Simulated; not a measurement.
Trial structure of ScH₂, not yet relaxed:

```yaml
crystal:
  lattice:
    - [3.58396, 0.00000, 0.00000]
    - [-1.79198, 3.10380, 0.00000]
    - [0.00000, 0.00000, 2.79857]
  atoms:
    - { symbol: Sc, position: [0.00000, 0.00000, 0.00000] }
    - { symbol: H, position: [0.33333, 0.66667, 0.00000] }
    - { symbol: H, position: [0.66667, 0.33333, 0.00000] }
```

The calculation used an electronic-structure code, DFT PBE, scalar-relativistic, plane waves, PAW. Settings: cutoff 420 eV, Γ-centred mesh 6×6×6 on the computed 3-atom cell, Gaussian smearing of 0.10 eV; no spin polarisation.

Formation energies are uncorrected and refer to the elements' standard structures at the same level (H₂ as a molecule).

Question: What does a single point on this coarse mesh give?

Answer: The pressure is -0.9 GPa (the mean over three directions, positive in compression), the largest force is 0.00 eV/Å (symmetry fixes the atoms), and the energy is −0.06 eV/atom against the elements. The shortest distance is 2.07 Å.

Question: How much does it gain on relaxing, and where does it end?

Answer: Relaxing gains about 0.16 eV/atom (the start's value is from the coarse mesh, so the gain is rough) in 13 ionic steps and ends at −0.22 eV/atom on the finer mesh. The symmetry stays P6/mmm (No. 191). The volume per atom grows by 16.4 %, from 10.4 to 12.1 Å³. The shortest distance goes from 2.07 Å (Sc–H and H–H) to 1.96 Å (Sc–H and H–H). The ratio c/a of the conventional cell changes by a factor of 1.36. Conventional cell: a = 3.400 Å, c = 3.619 Å. Sc has 6 H at 1.96 Å; around H lie 3 Sc at 1.96 Å and 3 H at 1.96 Å.

The last run used an 18×18×12 mesh (in the run's order of axes) for its 3-atom cell and Gaussian smearing of 0.10 eV. With hydrogen, zero-point motion can shift formation energies by some tens of meV/atom. The relaxation can't lower the symmetry of the start. A structure relaxed within its symmetry needn't be a true minimum.

Wall time of the runs with 3 atoms in the input, where recorded: PBE single point (2 runs), 0.72 to 2.8 s each; PBE cell relaxation (2 runs), 8.3 to 11 s each. They ran on one thread of Arm Neoverse V2. Launch command: `dft run input.yaml --threads 1 --pin off --max-ram 2048MiB --backend cpu --events-out ev --progress --plain --runs-dir out`. Each time covers all that its run computed. The hosts were shared, and the program was a development build.
